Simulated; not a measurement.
**Au(111) / 1 layer Ag(111) / Au(111): resistance against film thickness**

Aim: what a thin film of another metal adds to the resistance, first Au(111) / 1 layer Ag(111) / Au(111).

Main program and level: unnamed code; plane-wave DFT, PBEsol, PAW files; ballistic transport by layer matching (Landauer), zero bias; PAW set soft_1.

Most raw output is cut from this account.

### Step 1. The structure

The cell holds 9 atoms: 8 Au and 1 Ag. Its edges and angles: a = 2.884 Å, b = 2.884 Å, c = 21.205 Å, α = 90.0°, β = 90.0°, γ = 120.0°. It derives from Au and Ag. Regions: lead, 8 atoms (8 Au); films, 1 atom (1 Ag). The structure is stacked along c, and the current runs across the ab planes.

### Step 2. With 1 layer

The film is laid into the lead at the lead's in-plane lattice, and the cell closes on the lead's own image. The mesh across the current, 30×30, is finer than the density's, because channels open and close sharply across the zone. Energies from -1 to 1 eV in steps of 0.036 eV cover the slope of the Fermi function at 300 K, so the program can form a conductance.

input.yaml

```yaml
crystal:
  lattice:
    - [2.8837582304, 0.0, 0.0]
    - [-1.4418791152, 2.4974078859, 0.0]
    - [0.0, 0.0, 21.2050052816]
  atoms:
    - { symbol: Au, position: [0.0, 0.0, 0.0555194093] }
    - { symbol: Au, position: [0.3333333333, 0.6666666667, 0.1665582279] }
    - { symbol: Au, position: [0.6666666667, 0.3333333333, 0.2775970466] }
    - { symbol: Au, position: [0.0, 0.0, 0.3886358652] }
    - { symbol: Ag, position: [0.3333333333, 0.6666666667, 0.5] }
    - { symbol: Au, position: [0.6666666667, 0.3333333333, 0.6113641348] }
    - { symbol: Au, position: [0.0, 0.0, 0.7224029534] }
    - { symbol: Au, position: [0.3333333333, 0.6666666667, 0.8334417721] }
    - { symbol: Au, position: [0.6666666667, 0.3333333333, 0.9444805907] }
kpoints:
  mp_grid: { grid: [15, 15, 2] }
hamiltonian:
  xc: pbesol
  pseudopotentials: { kind: paw, paw: { folder: soft_1 }, xc_functional: pbe }
scf:
  occupations: { method: fermi_dirac, width: 0.1 }
output:
  transmission: { leads: [[0, 1]], kmesh: [30, 30], e_range: [-1.0, 1.0], de: 0.036 }
  write_potential: true
  write_density: true
  volumetric_format: npy
  elf: true
```

Run with:

```console
> dft run input.yaml --threads 4 --pin off --max-ram 8192MiB --backend cpu --events-out ev --progress --plain --runs-dir out
```

Run time: 69 s. Hardware: 4 threads of Intel Xeon Platinum 8375C at 2.90GHz (Ice Lake), shared host; peak memory 0.97 GiB.

This step gave:

```
free energy                                                                : -111593.1719 eV
energy at zero smearing                                                    : -111593.1316 eV
Fermi energy                                                               : 20.17 eV
cell area                                                                  : 7.202 Å²
step of the lead's potential                                               : 3.3 meV
ballistic conductance of the lead                                          : 8.55e14 S/m²
estimated errors of the lead's conductance                                 : 0, 4.2, 0.2 % (band edges, k-mesh, distance from neutral)
lead conductance per cell                                                  : 0.7946 G₀
conductance of the junction                                                : 7.99e14 S/m²
junction conductance per cell                                              : 0.7428 G₀
estimated errors of the junction's conductance                             : 0, 0, 4.4, 0.1, 0.2 % (energy step, band edges, k-mesh, leads' steps, distance from neutral)
area resistance that the stack adds (contact term taken off, spin by spin) : 0.08167 fΩ m²
```

Per spin. Transmission, zone mean against energy, zero at the Fermi level:

energy (eV), transmission, zone mean and a bar from the least value:
```
   -1.000      0.607 
   -0.964      0.610 
   -0.892      0.632 ###
   -0.856      0.642 #####
   -0.784      0.648 ######
   -0.748      0.657 #######
   -0.676      0.669 ########
   -0.640      0.670 ########
   -0.568      0.671 #########
   -0.532      0.683 ##########
   -0.460      0.679 ##########
   -0.424      0.697 ############
   -0.352      0.711 ##############
   -0.316      0.730 ################
   -0.244      0.728 ################
   -0.208      0.730 ################
   -0.136      0.732 #################
   -0.100      0.732 #################
   -0.028      0.745 ##################
    0.008      0.745 ##################
    0.080      0.732 #################
    0.116      0.732 #################
    0.188      0.775 #######################
    0.224      0.792 #########################
    0.260      0.793 #########################
    0.296      0.786 ########################
    0.332      0.786 ########################
    0.404      0.788 ########################
    0.440      0.788 ########################
    0.512      0.789 ########################
    0.548      0.789 ########################
    0.620      0.788 ########################
    0.656      0.771 ######################
    0.728      0.794 #########################
    0.764      0.802 ##########################
    0.836      0.817 ############################
    0.872      0.831 ##############################
    0.944      0.827 #############################
    0.980      0.827 #############################
```

Per spin. The open channels, zone mean, lead by energy, zero at the Fermi level:

energy (eV), open channels, zone mean, lead and a bar from the least value:
```
   -1.000      0.657 
   -0.928      0.683 ####
   -0.856      0.697 ######
   -0.784      0.703 ######
   -0.712      0.730 ##########
   -0.676      0.723 #########
   -0.604      0.723 #########
   -0.532      0.737 ###########
   -0.460      0.743 ############
   -0.388      0.750 #############
   -0.316      0.790 ##################
   -0.244      0.783 ##################
   -0.172      0.783 ##################
   -0.100      0.783 ##################
   -0.028      0.797 ###################
    0.008      0.797 ###################
    0.080      0.783 ##################
    0.152      0.797 ###################
    0.224      0.843 ##########################
    0.296      0.837 #########################
    0.368      0.837 #########################
    0.440      0.837 #########################
    0.512      0.837 #########################
    0.584      0.837 #########################
    0.656      0.823 #######################
    0.692      0.837 #########################
    0.764      0.850 ###########################
    0.836      0.863 #############################
    0.908      0.873 ##############################
    0.980      0.873 ##############################
```

Transmission over k1 and k2. At 0.0080 eV from the Fermi level.

Ten even steps from '_' (0.000) to '@' (1.000), each cell a mean:
```
%%##@@@@@@@@@@@@@@@@@@@@@@@@@@##%%%%@@__________________**@@
%%@@@@@@@@@@@@@@@@@@@@@@@@@@@@@@@@%%%%____________________==
@@@@@@@@@@@@@@@@@@@@@@@@@@@@@@@@@@@@@@##____________________
@@@@@@@@@@@@@@@@@@@@@@@@@@@@@@@@@@@@@@@@@@--________________
@@@@@@@@@@@@@@@@@@@@@@@@@@@@@@@@@@@@@@@@@@@@++______________
@@@@@@@@@@@@@@@@@@@@@@@@@@@@@@@@@@@@@@@@@@@@@@%%..__________
@@@@@@@@@@@@@@@@@@@@@@@@@@@@@@@@@@@@@@@@@@@@@@@@@@--________
@@@@@@@@@@@@@@@@@@@@@@@@@@@@@@@@@@@@@@@@@@@@@@@@@@@@**______
%%@@@@@@@@@@@@@@@@@@@@@@@@######@@@@@@@@@@@@@@@@@@@@@@%%%%%%
%%@@@@@@@@@@@@@@@@@@@@@@@@______++@@@@@@@@@@@@@@@@@@@@@@%%%%
%%##@@@@@@@@@@@@@@@@@@@@@@________::@@@@@@@@@@@@@@@@@@@@@@##
%%%%%%@@@@@@@@@@@@@@@@@@@@@@::______@@@@@@@@@@@@@@@@@@@@@@@@
%%@@%%@@@@@@@@@@@@@@@@@@@@@@@@++++++@@@@@@@@@@@@@@@@@@@@@@@@
@@......%%@@@@@@@@@@@@@@@@@@@@@@@@@@@@@@@@@@@@@@@@@@@@@@@@@@
@@________**@@@@@@@@@@@@@@@@@@@@@@@@@@@@@@@@@@@@@@@@@@@@@@@@
@@__________--@@@@@@@@@@@@@@@@@@@@@@@@@@@@@@@@@@@@@@@@@@@@@@
@@____________..%%@@@@@@@@@@@@@@@@@@@@@@@@@@@@@@@@@@@@@@@@@@
@@________________++@@@@@@@@@@@@@@@@@@@@@@@@@@@@@@@@@@@@@@@@
@@__________________--@@@@@@@@@@@@@@@@@@@@@@@@@@@@@@@@@@@@@@
%%..____________________%%@@@@@@@@@@@@@@@@@@@@@@@@@@@@@@@@@@
%%@@==__________________@@%%%%%%@@@@@@@@@@@@@@@@@@@@@@@@@@%%
%%%%%%**################%%%%%%##%%%%%%@@@@@@@@@@@@@@@@%%%%##
```
Columns: k1 (b1) from -0.5 to 0.467; rows upwards: k2 (b2) from -0.5 to 0.467.

Open channels over k1 and k2. At 0.0080 eV from the Fermi level.

Values, 12 rows by 16 columns, each cell a mean:
```
1.00 1.00 1.00 1.00 1.00 1.00 1.00 1.00 1.00 1.00 0.13 0.00 0.00 0.00 0.03 0.61
1.00 1.00 1.00 1.00 1.00 1.00 1.00 1.00 1.00 1.00 0.69 0.08 0.00 0.00 0.00 0.00
1.00 1.00 1.00 1.00 1.00 1.00 1.00 1.00 1.00 1.00 1.00 0.89 0.27 0.00 0.00 0.00
1.00 1.00 1.00 1.00 1.00 1.00 1.00 1.00 1.00 1.00 1.00 1.00 0.96 0.48 0.00 0.00
1.00 1.00 1.00 1.00 1.00 1.00 0.99 0.80 0.89 1.00 1.00 1.00 1.00 1.00 0.76 0.60
1.00 1.00 1.00 1.00 1.00 1.00 0.93 0.00 0.09 0.73 1.00 1.00 1.00 1.00 1.00 1.00
1.00 1.00 1.00 1.00 1.00 1.00 1.00 0.79 0.20 0.52 1.00 1.00 1.00 1.00 1.00 1.00
0.63 0.20 0.68 1.00 1.00 1.00 1.00 1.00 1.00 1.00 1.00 1.00 1.00 1.00 1.00 1.00
0.53 0.00 0.00 0.43 0.95 1.00 1.00 1.00 1.00 1.00 1.00 1.00 1.00 1.00 1.00 1.00
0.53 0.00 0.00 0.00 0.23 0.87 1.00 1.00 1.00 1.00 1.00 1.00 1.00 1.00 1.00 1.00
0.63 0.01 0.00 0.00 0.00 0.05 0.76 1.00 1.00 1.00 1.00 1.00 1.00 1.00 1.00 1.00
1.00 0.65 0.40 0.40 0.40 0.40 0.76 1.00 1.00 1.00 1.00 1.00 1.00 1.00 1.00 1.00
```
Columns: k1 (b1) from -0.5 to 0.467; rows upwards: k2 (b2) from -0.5 to 0.467.

Valence density in the ca plane at fractional y = 0.667, with atoms of Au and Ag within 0.2 Å of it. It is the smooth field of the valence electrons, not physical close to the nuclei.

Ten steps, logarithmic in the rise over the least value, from '0' (0 e/Å³) to '9' (18 e/Å³), each cell a mean:
```
42101111012344211244320011100124432123443101
42101111012344311244320001100124432123443101
32112443211233211233210124321123321112332112
11125776311121100112111367752111210001211124
10136898520010000001001489973100100000110126
00137898520010000001001489973100100000000136
11125776411111100111111368752111110001111124
32113443211233211233210134421112321112332112
```
Columns run along c (16.0 Å, from fractional 0.07 to 0.82 of the cell), rows up along a (2.9 Å). Atoms in or near the plane, at fractional coordinates: Au at (0.17, 0.33), Ag at (0.50, 0.33).

ELF in the ca plane at fractional y = 0.667, with atoms of Au and Ag within 0.2 Å of it. It is the smooth field of the valence electrons, not physical close to the nuclei.

Ten even steps from '0' (0.12) to '9' (0.75), each cell a mean:
```
42111111112344211244421000000124432113443111
43111111112444211244421000001124432113443111
32112343111233211233211022210123321112332112
11124665311111100112110245531011211001111124
11135896421111000011110369852011110000111125
11136897421111000011110369952011100000111125
11125665311111100111110246641011110001111124
32112443211233211233211023310122321112332112
```
Columns run along c (16.0 Å, from fractional 0.07 to 0.82 of the cell), rows up along a (2.9 Å). Atoms in or near the plane, at fractional coordinates: Au at (0.17, 0.33), Ag at (0.50, 0.33).

Electrostatic potential energy in the ca plane at fractional y = 0.667, with atoms of Au and Ag within 0.2 Å of it. With pseudopotentials it is smooth inside the atoms' cores, unlike the true potential.

Values in eV, 5 rows by 16 columns, each cell a mean:
```
 10  21  19  20  -1  15   7   6  21  20  21   2  12  11   3  21
 15  16   7  20   8  18  13  13  18   8  20  10  16  15  10  19
 21  -3 -20  15  20  22  21  21   7  -4  13  21  22  22  21   8
 22  -6 -21  14  22  23  22  22   5   2  11  22  23  22  22   6
 18  10  -5  19  14  20  17  16  15  -1  18  15  19  18  15  16
```
Columns run along c (16.0 Å, from fractional 0.07 to 0.82 of the cell; values clipped at the 3rd and 97th percentile), rows up along a (2.9 Å). Atoms in or near the plane, at fractional coordinates: Au at (0.17, 0.33), Ag at (0.50, 0.33).

The lead's potential steps by 3.3 meV from period to period, small in itself. The program estimates the junction's conductance to 4.4 % from the k-mesh, 0.2 % from the leads' distance from neutral and 0.1 % from their steps.

By hand: 1/G − 1/G_lead = 1/0.7991 − 1/0.8549 = 0.0817 fΩ m² with G in 10¹⁵ S/m².

### Step 3. With 3 layers, k-mesh 15×15×1, film layers 3

The stack now holds 3 film layers; the k-mesh follows the cell, and the energies span -0.27 to 0.27 eV.

System of this step: Au(111) / 3 layers Ag(111) / Au(111). The cell holds 12 atoms: 9 Au and 3 Ag. Its edges and angles: a = 2.884 Å, b = 2.884 Å, c = 28.296 Å, α = 90.0°, β = 90.0°, γ = 120.0°. It derives from Au and Ag. Regions: lead, 9 atoms (9 Au); films, 3 atoms (3 Ag). The structure is stacked along c, and the current runs across the ab planes.

input.yaml

```yaml
crystal:
  lattice:
    - [2.8837582304, 0.0, 0.0]
    - [-1.4418791152, 2.4974078859, 0.0]
    - [0.0, 0.0, 28.2963348151]
  atoms:
    - { symbol: Au, position: [0.0, 0.0, 0.0416057194] }
    - { symbol: Au, position: [0.3333333333, 0.6666666667, 0.1248171583] }
    - { symbol: Au, position: [0.6666666667, 0.3333333333, 0.2080285972] }
    - { symbol: Au, position: [0.0, 0.0, 0.2912400361] }
    - { symbol: Ag, position: [0.3333333333, 0.6666666667, 0.3746952639] }
    - { symbol: Ag, position: [0.6666666667, 0.3333333333, 0.4583942806] }
    - { symbol: Ag, position: [0.0, 0.0, 0.5420932972] }
    - { symbol: Au, position: [0.3333333333, 0.6666666667, 0.625548525] }
    - { symbol: Au, position: [0.6666666667, 0.3333333333, 0.7087599639] }
    - { symbol: Au, position: [0.0, 0.0, 0.7919714028] }
    - { symbol: Au, position: [0.3333333333, 0.6666666667, 0.8751828417] }
    - { symbol: Au, position: [0.6666666667, 0.3333333333, 0.9583942806] }
kpoints:
  mp_grid: { grid: [15, 15, 1] }
hamiltonian:
  xc: pbesol
  pseudopotentials: { kind: paw, paw: { folder: soft_1 }, xc_functional: pbe }
scf:
  occupations: { method: fermi_dirac, width: 0.1 }
output:
  transmission:
    leads: [[0, 1]]
    kmesh: [30, 30]
    e_range: [-0.27, 0.27]
    de: 0.036
  write_potential: true
  write_density: true
  volumetric_format: npy
```

The job ended after 33 s (4 threads; peak memory 1.1 GiB).

This step gave:

```
free energy                                                                : -139646.6272 eV
energy at zero smearing                                                    : -139646.5732 eV
Fermi energy                                                               : 19.72 eV
step of the lead's potential                                               : 0.3 meV
ballistic conductance of the lead                                          : 8.54e14 S/m²
estimated errors of the lead's conductance                                 : 0, 4.1, 0.1 % (band edges, k-mesh, distance from neutral)
lead conductance per cell                                                  : 0.7940 G₀
conductance of the junction                                                : 8.02e14 S/m²
junction conductance per cell                                              : 0.7455 G₀
estimated errors of the junction's conductance                             : 0, 0, 4.3, 0, 0.3 % (energy step, band edges, k-mesh, leads' steps, distance from neutral)
area resistance that the stack adds (contact term taken off, spin by spin) : 0.07605 fΩ m²
```

Per spin. Table of transmission, zone mean by energy, zero at the Fermi level:

```csv
energy (eV),"transmission, zone mean"
-0.270,0.730
-0.234,0.731
-0.198,0.732
-0.162,0.733
-0.126,0.735
-0.090,0.737
-0.054,0.746
-0.018,0.748
0.018,0.749
0.054,0.737
0.090,0.738
0.126,0.751
0.162,0.773
0.198,0.796
0.234,0.798
0.270,0.793
```

The conductance of the junction is 8.0e14 S/m², 0.37 % over the 8.0e14 S/m² of the last finished run, within the error estimates, leads' steps apart, of 4.4 and 4.3 %.

### Step 4. With 5 layers, k-mesh 15×15×1, film layers 5

The stack now holds 5 film layers; the k-mesh follows the cell, and the energies span -0.27 to 0.27 eV.

System of this step: Au(111) / 5 layers Ag(111) / Au(111). The cell holds 15 atoms: 10 Au and 5 Ag. Its edges and angles: a = 2.884 Å, b = 2.884 Å, c = 35.388 Å, α = 90.0°, β = 90.0°, γ = 120.0°. It derives from Au and Ag. Regions: lead, 10 atoms (10 Au); films, 5 atoms (5 Ag). The structure is stacked along c, and the current runs across the ab planes.

input.yaml, the sections that differ from step 3:

```yaml
crystal:
  lattice:
    - [2.8837582304, 0.0, 0.0]
    - [-1.4418791152, 2.4974078859, 0.0]
    - [0.0, 0.0, 35.3876643486]
  atoms:
    - { symbol: Au, position: [0.0, 0.0, 0.0332683546] }
    - { symbol: Au, position: [0.3333333333, 0.6666666667, 0.0998050639] }
    - { symbol: Au, position: [0.6666666667, 0.3333333333, 0.1663417732] }
    - { symbol: Au, position: [0.0, 0.0, 0.2328784825] }
    - { symbol: Ag, position: [0.3333333333, 0.6666666667, 0.2996101279] }
    - { symbol: Ag, position: [0.6666666667, 0.3333333333, 0.3665367093] }
    - { symbol: Ag, position: [0.0, 0.0, 0.4334632907] }
    - { symbol: Ag, position: [0.3333333333, 0.6666666667, 0.5003898721] }
    - { symbol: Ag, position: [0.6666666667, 0.3333333333, 0.5673164535] }
    - { symbol: Au, position: [0.0, 0.0, 0.6340480989] }
    - { symbol: Au, position: [0.3333333333, 0.6666666667, 0.7005848082] }
    - { symbol: Au, position: [0.6666666667, 0.3333333333, 0.7671215175] }
    - { symbol: Au, position: [0.0, 0.0, 0.8336582268] }
    - { symbol: Au, position: [0.3333333333, 0.6666666667, 0.9001949361] }
    - { symbol: Au, position: [0.6666666667, 0.3333333333, 0.9667316454] }
# kpoints, hamiltonian, scf, output: as in step 3
```

The job ended after 43 s (4 threads; peak memory 1.6 GiB).

This step gave:

| Quantity | Value |
| --- | --- |
| free energy | -167700.1025 eV |
| energy at zero smearing | -167700.0448 eV |
| Fermi energy | 19.40 eV |
| step of the lead's potential | 0.4 meV |
| ballistic conductance of the lead | 8.55e14 S/m² |
| estimated errors of the lead's conductance | 0, 4.2, 0.2 % (band edges, k-mesh, distance from neutral) |
| lead conductance per cell | 0.7947 G₀ |
| conductance of the junction | 8.03e14 S/m² |
| junction conductance per cell | 0.7465 G₀ |
| estimated errors of the junction's conductance | 0, 0, 4.6, 0, 0.1 % (energy step, band edges, k-mesh, leads' steps, distance from neutral) |
| area resistance that the stack adds (contact term taken off, spin by spin) | 0.07552 fΩ m² |

Per spin. Table of transmission, zone mean by energy, zero at the Fermi level:

```csv
energy (eV),"transmission, zone mean"
-0.270,0.731
-0.234,0.736
-0.198,0.740
-0.162,0.742
-0.126,0.743
-0.090,0.743
-0.054,0.746
-0.018,0.748
0.018,0.748
0.054,0.748
0.090,0.735
0.126,0.736
0.162,0.752
0.198,0.783
0.234,0.796
0.270,0.798
```

The conductance of the junction is 8.0e14 S/m², 0.13 % over the 8.0e14 S/m² of the last finished run, within the error estimates, leads' steps apart, of 4.3 and 4.6 %.

[end of part 1 of 2]

[Logs are printed without paths, hosts, clocks, repeated set-up lines and the standing remarks that a program may print on its own settings, such as how far it seeks lower states.]

[Hosts, paths, dates, database ids (printed as entryN), source tags and the programs' standing remarks are cut or masked in the printed files.]
